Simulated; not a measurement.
Input

```yaml
crystal:
  lattice:
    - [-4.7126136337, 4.7102125319, 2.6099868124]
    - [4.7102125319, -4.7126136337, 2.6099868124]
    - [4.7226946017, 4.7226946017, -2.6143844347]
  atoms:
    - { symbol: Hg, position: [0.9999534417, 4.65583e-05, 0.0] }
    - { symbol: Hg, position: [0.7500465583, 0.2499534417, 0.5] }
hamiltonian:
  xc: rpbe
  pseudopotentials:
    kind: paw
    paw:
      Hg: "pseudopotentials/Hg.paw"
basis:
  ecutwfc: 420
  fft_grid_basis: typed
kpoints:
  mp_grid: { grid: [8, 8, 6], shift: [0, 0, 0] }
magnetization:
  spin_polarized: false
scf:
  occupations: { method: fermi_dirac, width: 0.1 }
  lower_state_search: "off"
output:
  stress: true
  write_density: true
  write_potential: true
  elf: true
  volumetric_format: npy
```

Terminal output

```
Engine: dft, aarch64-unknown-linux-gnu
Pseudopotentials: kind: paw
Pseudopotential: Hg, paw, valence charge 20, recommended cutoff 420 eV (normal) 
Functional definition: RPBE
  parameter kappa = 0.804
  parameter beta = 0.06672455060314922
  exchange = rpbe_x(kappa = kappa, mu = beta*pi^2/3)
  correlation = pbe_c(beta = beta)
Crystal: 2 atoms, lattice volume = 232.236 Å³
Basis set: ecut = 420 eV, 4521 PW (Γ)
Bands: 24, of which v1, the nominal top of the filled ones, is band 20 counted from 1 (19 counted from 0)
Symmetry: 4 space group operations
Space group: C2/c (ITA 15), of the structure as read, at distance tolerance 6.1e-5 Å
k-points: 114 of 384
Non-local potential: Hg, projectors of the file, l = 0: 3, l = 1: 2, l = 2: 2, l = 3: 1
PAW form: soft (Blöchl's): semilocal exchange-correlation on the pseudo side does not see the compensation charge
PAW frozen core: Hg, regenerated for the run's functional, and the local potential with it (the file was generated under x = pbe(κ = 0.804, μ = 0.2195149727645171), c = pbe(β = 0.06672455060314922))
PAW one-centre angular grid: Hg, 590 points (default); XC on 64 Gauss nodes
Initial density: superposition of atomic densities (neutral atoms: chi_scale 0, normalization atom), corrected by the library's trained network
Initial wavefunctions: pseudopotential atomic-orbital guess
Functional: x = rpbe, c = pbe(β = 0.06672455060314922)
SCF iter   1: F=—  HF=-27656.630772 eV  |F-HF|=—  |Δ(HF+E_count)|=         —  Δρ=9.52e-4  dr2=3.03e-3  ethr=1.77e-3  ⟨swp⟩=5.4  Hψ=11466  notcnv=0
SCF iter   2: F=—  HF=-27656.630335 eV  |F-HF|=—  |Δ(HF+E_count)|=   4.37e-4  Δρ=2.97e-4  dr2=2.82e-4  ethr=7.57e-6  ⟨swp⟩=2.0  Hψ=5011  notcnv=0
SCF iter   3: F=—  HF=-27656.630218 eV  |F-HF|=—  |Δ(HF+E_count)|=   1.17e-4  Δρ=1.27e-4  dr2=5.15e-5  ethr=7.04e-7  ⟨swp⟩=2.9  Hψ=4092  notcnv=0
SCF iter   4: F=—  HF=-27656.630203 eV  |F-HF|=—  |Δ(HF+E_count)|=   1.56e-5  Δρ=2.33e-5  dr2=2.16e-6  ethr=1.29e-7  ⟨swp⟩=2.0  Hψ=4104  notcnv=0
SCF iter   5: F=—  HF=-27656.630202 eV  |F-HF|=—  |Δ(HF+E_count)|=   1.92e-7  Δρ=7.94e-6  dr2=1.23e-7  ethr=5.40e-9  ⟨swp⟩=2.0  Hψ=4104  notcnv=0
SCF iter   6: F=-27656.630202 eV  HF=-27656.630202 eV  |F-HF|=1.31e-8  |Δ(HF+E_count)|=   1.33e-7  Δρ=1.23e-6  dr2=5.52e-9  ethr=2.50e-10  ⟨swp⟩=10.3  Hψ=18840  notcnv=0
SCF 1 converged in 6 iterations: F = -27656.630202 eV  dr2 = 5.52e-9
WARN: The input density's exchange-correlation potential varies sharply where the density is thin. Do not read a vacuum level from v_tot or v_xc, or from such a field of the output density. On a cell that repeats whose density bears no net charge and no dipole along the vacuum's axis use v_es (v_loc + v_h of the components); under efield.dipole_correction with no amplitude use v_es + v_field, which holds any external_charges[].barrier, or the levels of the report's work_function block, which leave it out; under a non-zero efield.amplitude the vacuum is tilted and has no level; on a cell that repeats and bears such a dipole with no correction it is tilted too, and efield.dipole_correction with no amplitude gives each side of its ramp a level where efield: is served; in a cell that repeats whose density bears a net charge (total_charge, or a fill off its count) it is curved and has none; of a slab under crystal.periodic whose density bears no net charge use v_es, which has a level on each side, short of where the two are joined; of another it falls or rises all the way out and has none; of a slab beside external_charges read slab_vacuum_level instead, which it has where they leave it neutral. The grid or the basis barely resolves most such structure, and the values can differ between equally converged runs; as a rule a tighter scf.convergence.dr2_threshold does not remove it. Where the density itself ripples (under the LDA too) a higher basis.ecutwfc lessens it. The files hold the spikes' plane waves up to the density's cutoff. Files: v_tot and the like, and their columns of v_z.tsv (output.write_potential); v_xc and the like, and their columns of v_comp_z.tsv (output.write_potential_components); where files of the output density stand in their place, no point of their own thin density is over the threshold below, and this is of outcome.potential() and, of a run that writes arrays (npy), the arrays of these names. Measured: with its Gaussian average of σ = 0.25 Å subtracted twice, the exchange-correlation potential is over 0.1 eV at 8160 of the grid points where the equally averaged density (valence and model cores) is under 1e-3 e/Å³, and 3.40 eV at the most among them, at an averaged density of 5.0e-4 e/Å³. See output.write_potential in the manual, Limitations
SCF converged after 6 iterations
Free energy (F): -27656.630202 eV
Harris-Foulkes:  -27656.630202 eV  (|F-HF|=1.31e-8)
Internal energy: -27656.630202 eV  (E = F + TS)
E sigma→0 (E₀):  -27656.630202 eV
Fermi energy:    -0.420287 eV
--- Per-component energies (eV) ---
  E_band       = -1337.806589
  E_kinetic    = 1211.538009
  E_local      = -9270.705740  (includes V_loc(G=0)·N_el)
  E_nonlocal   = 144.644294
  E_hartree    = 3995.473742
  E_xc         = -441.003624
  E_vxc        = -522.322166  (∫ρ·V_xc dr)
  E_paw        = -19922.103408  (= ΣΔE_a)
  E_vpaw       = -891.916849  (= ΣTr[D̂ρ^β])
  E_aug_tail   = 0.001896  (compensation charges beyond the density's cutoff)
  E_ewald      = -3374.360583
  E_core_change = -0.114787  (= ΣΔE_core)
  E_smearing   = -0.000000  (= −TS)
  E_closure    = 0.000000  (closes the sum)
  Σ components = -27656.630202   (vs F -27656.630202, Δ=0.00e0)
--- Stress (GPa, compression-positive) ---
        0.003799       0.000032      -0.000006
        0.000032       0.003799      -0.000006
       -0.000006      -0.000006      -0.014472
  P = ⅓ Tr σ = -0.0023 GPa (-0.023 kbar)
--- Band table (eV; the first three rows and the last of 114) ---
  k-point 0: bands = ["-114.0428", "-114.0428", "-62.5328", "-62.5328", "-62.5327", "-62.5326", "-62.5326", "-62.5326", "-6.0206", "-6.0057", "-6.0048", "-5.9976", "-5.9829", "-5.9829", "-5.9813", "-5.9813", "-5.9709", "-5.9538", "-3.4043", "-2.5661", "2.3563", "2.3649", "4.5294", "4.5317"]
  k-point 1: bands = ["-114.0428", "-114.0428", "-62.5328", "-62.5328", "-62.5327", "-62.5327", "-62.5326", "-62.5326", "-6.0175", "-6.0063", "-6.0024", "-5.9998", "-5.9845", "-5.9810", "-5.9804", "-5.9800", "-5.9726", "-5.9567", "-3.3548", "-2.6293", "2.3340", "2.4559", "3.7770", "4.2022"]
  k-point 2: bands = ["-114.0428", "-114.0428", "-62.5328", "-62.5328", "-62.5327", "-62.5326", "-62.5326", "-62.5326", "-6.0093", "-6.0072", "-6.0038", "-5.9958", "-5.9897", "-5.9808", "-5.9779", "-5.9765", "-5.9759", "-5.9636", "-3.2151", "-2.7967", "2.3816", "2.7227", "3.0979", "3.6723"]
  k-point 113: bands = ["-114.0428", "-114.0428", "-62.5328", "-62.5328", "-62.5327", "-62.5327", "-62.5326", "-62.5326", "-6.0084", "-6.0084", "-5.9857", "-5.9857", "-5.9829", "-5.9829", "-5.9826", "-5.9826", "-5.9807", "-5.9807", "-2.9574", "-2.9574", "1.4986", "1.4986", "4.2878", "4.2878"]
```

The RPBE equation of state behind this (2 atoms in its input) took 13 s of wall time on 2 threads (processor not recorded). The program was a development build.
